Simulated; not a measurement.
Theory: DFT PBE, scalar-relativistic, plane waves, PAW. All cells share a 420 eV cutoff and Γ-centred k meshes spaced at most about 0.3 Å⁻¹ (about 0.25 or finer for metals, 2π included). No spin polarisation.

These are static total energies at zero pressure.

Compare these two cells of TaC₆N, each relaxed at this level.

1.

```yaml
crystal:
  lattice:
    - [2.61211, 0.00000, 0.00000]
    - [-1.30605, 2.26215, 0.00000]
    - [0.00000, 0.00000, 14.99585]
  atoms:
    - { symbol: Ta, position: [0.00000, 0.00000, 0.99170] }
    - { symbol: C, position: [0.33333, 0.66667, 0.84640] }
    - { symbol: C, position: [0.66667, 0.33333, 0.84652] }
    - { symbol: C, position: [0.33333, 0.66667, 0.57918] }
    - { symbol: C, position: [0.00000, 0.00000, 0.57918] }
    - { symbol: C, position: [0.00000, 0.00000, 0.29497] }
    - { symbol: C, position: [0.66667, 0.33333, 0.29495] }
    - { symbol: N, position: [0.33333, 0.66667, 0.07508] }
```

2.

```yaml
crystal:
  lattice:
    - [4.29627, 0.00000, 0.00000]
    - [-2.14813, 3.72068, 0.00000]
    - [0.00000, 0.00000, 6.62702]
  atoms:
    - { symbol: Ta, position: [0.00000, 0.00000, 0.30856] }
    - { symbol: C, position: [0.66725, 0.66725, 0.99952] }
    - { symbol: C, position: [0.00000, 0.66725, 0.99952] }
    - { symbol: C, position: [0.33275, 0.00000, 0.99952] }
    - { symbol: C, position: [0.33275, 0.33275, 0.99952] }
    - { symbol: C, position: [0.00000, 0.33275, 0.99952] }
    - { symbol: C, position: [0.66725, 0.00000, 0.99952] }
    - { symbol: N, position: [0.00000, 0.00000, 0.56935] }
```

Problem. Which would you expect to be lower, and how large is the difference?

Solution. Cell 1 is lower, by 73 meV/atom. Cell 1 has space group P3m1 (No. 156), 11.1 Å³/atom and no gap on its mesh; cell 2 has space group P6mm (No. 183), 13.2 Å³/atom and no gap. Counting C or N atoms around Ta (for each partner element, those within 1.25 times its shortest distance or 1.15 times the sum of covalent radii, where it is the nearest in units of that sum or under 1.3; a plus sign parts groups by distance over the sum of covalent radii), cell 1 has Ta 3+6 and cell 2 has Ta 1+6. Cell 1 and cell 2 both hold C–C nets. Even the lower one lies +0.54 eV/atom against the reference forms of the elements (uncorrected), so neither is stable at this level. In cell 1, around Ta lie 3 N at 1.96 Å, 6 Ta at 2.61 Å and 6 C at 2.65 Å; C on its first site is surrounded by 3 C at 1.51 Å, 6 C at 2.61 Å and 3 Ta at 2.65 Å; N is surrounded by 3 Ta at 1.96 Å; 5 more sites not described. In cell 2, Ta is surrounded by 1 N at 1.73 Å and 6 C at 2.50 Å; around C lie 3 C at 1.43–1.44 Å, 6 C at 2.48 Å and 1 Ta at 2.50 Å; N is surrounded by 1 Ta at 1.73 Å. Both come from invented guesses. The lowest form computed isn't among them: it has space group P-3m1 (No. 164), 12.2 Å³/atom and lies 82 meV/atom below the best shown.

Weakly bound directions are ill-defined at this level, which has no dispersion term (P3m1, P6mm), and this can change margins and order among such cells. These runs have no spin–orbit coupling, which can matter for Ta. Cells relaxed within their symmetry can be saddle points. Some types were kept out of the candidates beforehand, so the set may lack a known form.
